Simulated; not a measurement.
Ba2SeS, ordered on the rocksalt lattice (P4/mmm) with 4 atoms a cell, relaxed with r2SCAN in a PAW code. It is tetragonal, P4/mmm (No. 123); a = 4.624 Å, c = 6.541 Å in the conventional setting, 34.97 Å³ an atom. S has 6 Ba at 3.27 Å; Ba has 4 Se at 3.27 Å and 2 S at 3.27 Å; Se has 6 Ba at 3.27 Å; Ba has 4 S at 3.27 Å and 2 Se at 3.27 Å.

The axes x, y and z are those of this cell:
```
CELL_PARAMETERS angstrom
4.62449 0.00000 0.00000
0.00000 4.62449 0.00000
0.00000 0.00000 6.54121
ATOMIC_POSITIONS crystal
S 0.00000 0.00000 0.00000
Ba 0.00000 0.00000 0.50000
Se 0.50000 0.50000 0.50000
Ba 0.50000 0.50000 0.00000
```

Unstrained: PBE gives a direct gap of 2.103 eV at Γ. r2SCAN gives a direct gap of 2.465 eV at Γ. With HSE06 the gap is 2.955 eV and direct, at Γ. Meshes: PBE 6×6×4, r2SCAN 6×6×4, HSE06 4×4×4. Strains are changes of length per length, and xy shears are angles. After each strain the atoms were relaxed again with r2SCAN within the symmetry that the strain leaves, so tilts or polar shifts that break it weren't tested; points keep the names that they have in the unstrained zone. All values are calculated for a non-magnetic cell, which may be hypothetical.

Problem. Estimate what xy shear, engineering strain (angle) -3.53 % does to the gap.

Solution. PBE: the gap goes from 2.103 to 2.045 eV (-0.058 eV); the edges move from Γ to Γ → M [(1/2, 1/2, 0)]; least and direct gap lie within 0.04 eV, so its kind isn't settled. r2SCAN: the gap goes from 2.465 to 2.398 eV (-0.067 eV); it turns from direct (Γ) to indirect (Γ → M [(1/2, 1/2, 0)]); least and direct gap lie within 0.04 eV, so its kind isn't settled. The r2SCAN energy rises by 5.3 meV an atom.

Problem. Estimate what uniaxial -3.97 % along x, other directions held does to the gap.

Solution. PBE: the gap goes from 2.103 to 1.950 eV (-0.153 eV); the edges move from Γ to Γ → M [(1/2, 1/2, 0)]; least and direct gap lie within 0.04 eV, so its kind isn't settled. r2SCAN: the gap goes from 2.465 to 2.306 eV (-0.159 eV); it turns from direct (Γ) to indirect (Γ → M [(1/2, 1/2, 0)]); least and direct gap lie within 0.04 eV, so its kind isn't settled. HSE06: the gap goes from 2.955 to 2.791 eV (-0.164 eV); the edges move from Γ to Γ → M [(1/2, 1/2, 0)]; least and direct gap lie within 0.04 eV, so its kind isn't settled. The r2SCAN energy rises by 13.2 meV an atom.

The runs are scalar-relativistic, without spin-orbit coupling.

The meshes of the hybrids are coarse, so their gaps aren't converged to the digits shown.

Wall times with 4 atoms in the input: PBE single point (2 runs), 6.7 to 7.6 s each on 4 threads; PBE band structure, 8.2 s on 2 threads; PBE relaxation, 15 s on 2 threads; r2SCAN single point (3 runs), 12 to 18 s each on 2 to 4 threads; r2SCAN relaxation, 31 s on 2 threads; HSE06 single point (2 runs), 2.5 to 3 min each on 2 to 4 threads. They ran on Arm Neoverse N1 (where recorded). Launch command of the longest: `dft run input.yaml --threads 4 --pin off --max-ram 3686MiB --backend cpu --events-out ev --progress --plain --runs-dir out`. Each time covers all that its run computed. Some hosts were shared, and the program was a development build.
